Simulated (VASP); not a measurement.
Input and output of a VASP PBE single-point calculation on YN (strained rocksalt)

INCAR

```
NELM = 120
LASPH = .TRUE.
LREAL = .FALSE.
LCHARG = .FALSE.
ISMEAR = -1
PREC = Accurate
GGA = PE
EDIFF = 1E-7
ENCUT = 520
NBANDS = 15
ISIF = 2
IBRION = -1
SIGMA = 0.02
NSW = 0
LWAVE = .FALSE.
```

KPOINTS

```
KPOINTS created by Atomic Simulation Environment
0
Gamma
10 10 10
0 0 0
```

KPOINTS_OPT

```
special points
7
Reciprocal
0.0000000000 0.0000000000 0.0000000000 1
0.5000000000 0.0000000000 0.5000000000 1
0.6250000000 0.2500000000 0.6250000000 1
0.3750000000 0.3750000000 0.7500000000 1
0.5000000000 0.5000000000 0.5000000000 1
0.5000000000 0.2500000000 0.7500000000 1
0.0000000000 0.5000000000 0.5000000000 1
```

POSCAR

```
Y  N
 1.0000000000000000
     0.0725075393000000    2.4471142377000001    2.4471142377000001
     2.4471142377000001    0.0725075393000000    2.4471142377000001
     2.4471142377000001    2.4471142377000001    0.0725075393000000
 Y   N
   1   1
Cartesian
  0.0000000000000000  0.0000000000000000  0.0000000000000000
  2.4833680073500002  2.4833680073500002  2.4833680073500002
```

VASP ran with the recommended PBE PAW datasets (16 valence electrons in the cell).

Command

```
mpirun -np 1 vasp_std
```

OSZICAR

```
N       E                     dE             d eps       ncg     rms          rms(c)
DAV:   1     0.521910321958E+02    0.52191E+02   -0.84830E+03  3512   0.108E+03
DAV:   2    -0.188702239029E+02   -0.71061E+02   -0.64856E+02  4688   0.228E+02
DAV:   3    -0.217910816226E+02   -0.29209E+01   -0.29039E+01  4484   0.396E+01
DAV:   4    -0.218439401341E+02   -0.52859E-01   -0.52844E-01  4130   0.513E+00
DAV:   5    -0.218446933764E+02   -0.75324E-03   -0.75324E-03  4315   0.522E-01    0.337E+01
DAV:   6    -0.183875396337E+02    0.34572E+01   -0.86175E+00  3893   0.251E+01    0.353E+01
DAV:   7    -0.181792436378E+02    0.20830E+00   -0.53986E-01  4406   0.650E+00    0.252E+01
DAV:   8    -0.181766576767E+02    0.25860E-02   -0.22302E-01  5418   0.422E+00    0.975E+00
DAV:   9    -0.181558717147E+02    0.20786E-01   -0.31739E-02  4956   0.184E+00    0.165E+00
DAV:  10    -0.181563337220E+02   -0.46201E-03   -0.36412E-03  3874   0.536E-01    0.368E-01
DAV:  11    -0.181563354442E+02   -0.17223E-05   -0.21107E-04  4461   0.126E-01    0.268E-01
DAV:  12    -0.181563280737E+02    0.73705E-05   -0.17688E-05  4614   0.331E-02    0.795E-02
DAV:  13    -0.181563294993E+02   -0.14255E-05   -0.10705E-06  3628   0.104E-02    0.675E-03
DAV:  14    -0.181563296166E+02   -0.11736E-06   -0.90022E-08  3318   0.260E-03    0.166E-03
DAV:  15    -0.181563295545E+02    0.62105E-07   -0.14533E-08  1929   0.994E-04
   1 F= -.18156330E+02 E0= -.18156268E+02  d E =-.123222E-03
       N       E                     dE             ncg
DAV:   1     0.211480251091E+04   -0.47466E+04      210
DAV:   2     0.168801724181E+04   -0.42679E+03      280
DAV:   3     0.166906930041E+04   -0.18948E+02      289
DAV:   4     0.166874920173E+04   -0.32010E+00      246
DAV:   5     0.166874716397E+04   -0.20378E-02      252
DAV:   6     0.166874714093E+04   -0.23041E-04      260
DAV:   7     0.166874714072E+04   -0.21289E-06      252
DAV:   8     0.166874714072E+04   -0.31596E-08      196
```

From OUTCAR

```
k-points           NKPTS =    116   k-points in BZ     NKDIM =    116   number of bands    NBANDS=     15

   NELECT =      16.0000    total number of electrons

   dimension x,y,z NGX =    28 NGY =   28 NGZ =   28
   dimension x,y,z NGXF=    56 NGYF=   56 NGZF=   56

  energy-cutoff  :      520.00
  volume of cell :       28.01
      direct lattice vectors                 reciprocal lattice vectors
     0.072507539  2.447114238  2.447114238    -0.213635090  0.207487280  0.207487280
     2.447114238  0.072507539  2.447114238     0.207487280 -0.213635090  0.207487280
     2.447114238  2.447114238  0.072507539     0.207487280  0.207487280 -0.213635090

 k-points in reciprocal lattice and weights: KPOINTS created by Atomic Simulation Env
   0.00000000  0.00000000  0.00000000       0.001
   0.10000000 -0.00000000 -0.00000000       0.006
   0.20000000 -0.00000000 -0.00000000       0.006
   0.30000000  0.00000000 -0.00000000       0.006
   0.40000000  0.00000000  0.00000000       0.006
   0.50000000  0.00000000  0.00000000       0.003
   0.10000000  0.10000000 -0.00000000       0.006
   0.20000000  0.10000000 -0.00000000       0.012
   ...

 E-fermi :   4.4960

 k-point     1 :       0.0000    0.0000    0.0000
  band No.  band energies     occupation
      1     -36.2534      2.00000
      2     -15.8795      2.00000
      3     -15.8419      2.00000
      4     -15.8419      2.00000
      5      -8.6096      2.00000
      6       4.2874      1.99994
      7       4.4875      1.20708
      8       4.4875      1.20708
      9       7.1741      0.00000
     10       7.7850      0.00000
     11       7.7850      0.00000
     12       9.0341      0.00000
     13       9.7307      0.00000
     14       9.7307      0.00000
     15      15.3983      0.00000

 k-point     2 :       0.1000   -0.0000   -0.0000
  band No.  band energies     occupation
      1     -36.2390      2.00000
      2     -15.9966      2.00000
      3     -15.8826      2.00000
      4     -15.8543      2.00000
      5      -8.4117      2.00000
      6       3.8188      2.00000
      7       3.9424      2.00000
      8       4.1386      2.00000
      9       7.4324      0.00000
     10       7.8363      0.00000
     11       8.0396      0.00000
     12       9.6214      0.00000
     13      10.2711      0.00000
     14      10.2753      0.00000
     15      16.1261      0.00000

 k-point     3 :       0.2000   -0.0000   -0.0000
  band No.  band energies     occupation
      1     -36.2009      2.00000
      2     -16.3614      2.00000
      3     -15.9019      2.00000
      4     -15.8865      2.00000
      5      -7.9139      2.00000
      6       2.5922      2.00000
      7       3.1574      2.00000
      8       3.4289      2.00000
      9       7.9253      0.00000
     10       8.2400      0.00000
     11       8.7479      0.00000
     12      10.8512      0.00000
     13      11.5452      0.00000
     14      11.5731      0.00000
     15      17.8377      0.00000

 k-point     4 :       0.3000    0.0000   -0.0000
  band No.  band energies     occupation
      1     -36.1534      2.00000
      2     -16.7688      2.00000
      3     -15.9258      2.00000
      4     -15.9247      2.00000
      5      -7.3203      2.00000
      6       1.3879      2.00000
      7       2.4460      2.00000
      8       2.7641      2.00000
      9       8.4931      0.00000
     10       9.2417      0.00000
     11       9.7892      0.00000
     12      11.9308      0.00000
     13      13.0452      0.00000
     14      13.0996      0.00000
     15      18.9855      0.00000

 k-point     5 :       0.4000    0.0000    0.0000
  band No.  band energies     occupation
      1     -36.1145      2.00000
      2     -17.0713      2.00000
      3     -15.9572      2.00000
      4     -15.9427      2.00000
      5      -6.8390      2.00000
      6       0.5287      2.00000
      7       1.9745      2.00000
      8       2.3217      2.00000
      9       9.3966      0.00000
     10      10.3525      0.00000
     11      10.8809      0.00000
     12      12.0712      0.00000
     13      14.3903      0.00000
     14      14.4601      0.00000
     15      18.8253      0.00000

 k-point     6 :       0.5000    0.0000    0.0000
  band No.  band energies     occupation
      1     -36.0996      2.00000
      2     -17.1816      2.00000
      3     -15.9691      2.00000
      4     -15.9495      2.00000
      5      -6.6509      2.00000
      6       0.2133      2.00000
      7       1.8111      2.00000
      8       2.1683      2.00000
      9      10.0673      0.00000
     10      11.1234      0.00000
     11      11.4052      0.00000
     12      11.4170      0.00000
     13      15.0578      0.00000
     14      15.1417      0.00000
     15      18.0382      0.00000

 k-point     7 :       0.1000    0.1000   -0.0000
  band No.  band energies     occupation
      1     -36.2352      2.00000
      2     -15.9992      2.00000
      3     -15.9046      2.00000
      4     -15.8769      2.00000
      5      -8.3635      2.00000
      6       3.3010      2.00000
      7       4.1577      2.00000
      8       4.2978      1.99990
      9       7.0763      0.00000
     10       8.0797      0.00000
     11       8.4046      0.00000
     12       9.3900      0.00000
     13       9.8757      0.00000
     14      11.1133      0.00000
     15      16.2977      0.00000

 k-point     8 :       0.2000    0.1000   -0.0000
  band No.  band energies     occupation
      1     -36.2058      2.00000
      2     -16.2553      2.00000
      3     -15.9448      2.00000
      4     -15.9018      2.00000
      5      -8.0125      2.00000
      6       2.4563      2.00000
      7       3.6603      2.00000
      8       3.7996      2.00000
      9       7.0208      0.00000
     10       8.7516      0.00000
     11       9.0050      0.00000
     12      10.1140      0.00000
     13      10.5464      0.00000
     14      12.4392      0.00000
     15      17.6445      0.00000

 k-point     9 :       0.3000    0.1000   -0.0000
  band No.  band energies     occupation
      1     -36.1618      2.00000
      2     -16.6240      2.00000
      3     -15.9772      2.00000
      4     -15.9412      2.00000
      5      -7.5176      2.00000
      6       1.6280      2.00000
      7       2.8268      2.00000
      8       3.1148      2.00000
      9       7.4980      0.00000
     10       9.5071      0.00000
     11       9.9442      0.00000
     12      11.3178      0.00000
     13      11.8759      0.00000
     14      13.7096      0.00000
     15      19.0385      0.00000

 k-point    10 :       0.4000    0.1000    0.0000
  band No.  band energies     occupation
      1     -36.1198      2.00000
      2     -16.9451      2.00000
      3     -15.9994      2.00000
      4     -15.9840      2.00000
      5      -7.0638      2.00000
      6       0.9096      2.00000
      7       2.2452      2.00000
      8       2.5423      2.00000
      9       8.4306      0.00000
     10      10.2022      0.00000
     11      11.0032      0.00000
     12      12.1879      0.00000
     13      13.3834      0.00000
     14      14.6220      0.00000
     15      18.6588      0.00000

 k-point    11 :       0.5000    0.1000   -0.0000
  band No.  band energies     occupation
      1     -36.0960      2.00000
      2     -17.1158      2.00000
      3     -16.0366      2.00000
      4     -15.9806      2.00000
      5      -6.8063      2.00000
      6       0.4860      2.00000
      7       1.9788      2.00000
      8       2.2708      2.00000
      9       9.6930      0.00000
     10      10.2335      0.00000
     11      11.2963      0.00000
     12      12.5741      0.00000
     13      14.7154      0.00000
     14      15.0591      0.00000
     15      18.1330      0.00000

 k-point    12 :      -0.4000    0.1000   -0.0000
  band No.  band energies     occupation
      1     -36.1000      2.00000
      2     -17.0894      2.00000
      3     -16.0532      2.00000
      4     -15.9533      2.00000
      5      -6.8413      2.00000
      6       0.5264      2.00000
      7       1.9454      2.00000
      8       2.3921      2.00000
      9       9.3821      0.00000
     10      10.4651      0.00000
     11      10.9577      0.00000
     12      12.5550      0.00000
     13      14.3988      0.00000
     14      15.0672      0.00000
     15      18.4084      0.00000

 k-point    13 :      -0.3000    0.1000   -0.0000
  band No.  band energies     occupation
      1     -36.1300      2.00000
      2     -16.8740      2.00000
      3     -16.0375      2.00000
      4     -15.9163      2.00000
      5      -7.1607      2.00000
      6       1.0524      2.00000
      7       2.1780      2.00000
      8       2.8253      2.00000
      9       8.4774      0.00000
     10       9.3788      0.00000
     11      10.9989      0.00000
     12      11.7375      0.00000
     13      13.3176      0.00000
     14      14.2740      0.00000
     15      19.0933      0.00000

 ...

  Total        1.5815508      1.5815508      1.5815508     -0.7083371     -0.7083371     -0.7083371
  in kB       90.4772247     90.4772247     90.4772247    -40.5224921    -40.5224921    -40.5224921
  external PRESSURE =      90.4772247 kB  Pullay stress =       0.0000000 kB

 POSITION                                       TOTAL-FORCE (eV/Angst)
 -----------------------------------------------------------------------------------
      0.00000      0.00000      0.00000         0.000000      0.000000      0.000000
      2.48337      2.48337      2.48337         0.000000      0.000000     -0.000000
 -----------------------------------------------------------------------------------
    total drift:                                0.000000      0.000000      0.000000

  FREE ENERGIE OF THE ION-ELECTRON SYSTEM (eV)
  ---------------------------------------------------
  free  energy   TOTEN  =       -18.1563295545 eV

  energy  without entropy=      -18.1562063326  energy(sigma->0) =      -18.15626794
```

```json
{
 "gap between bands v and c": "0.03 eV",
 "least direct gap": "0.37 eV",
 "pressure": "9.0 GPa"
}
```

Band v is the last that the valence electrons fill when counted band by band, and c is the next.

The run took about 65 s on one core of a shared host (Intel Xeon Platinum 8488C) and held 0.22 GiB at most.
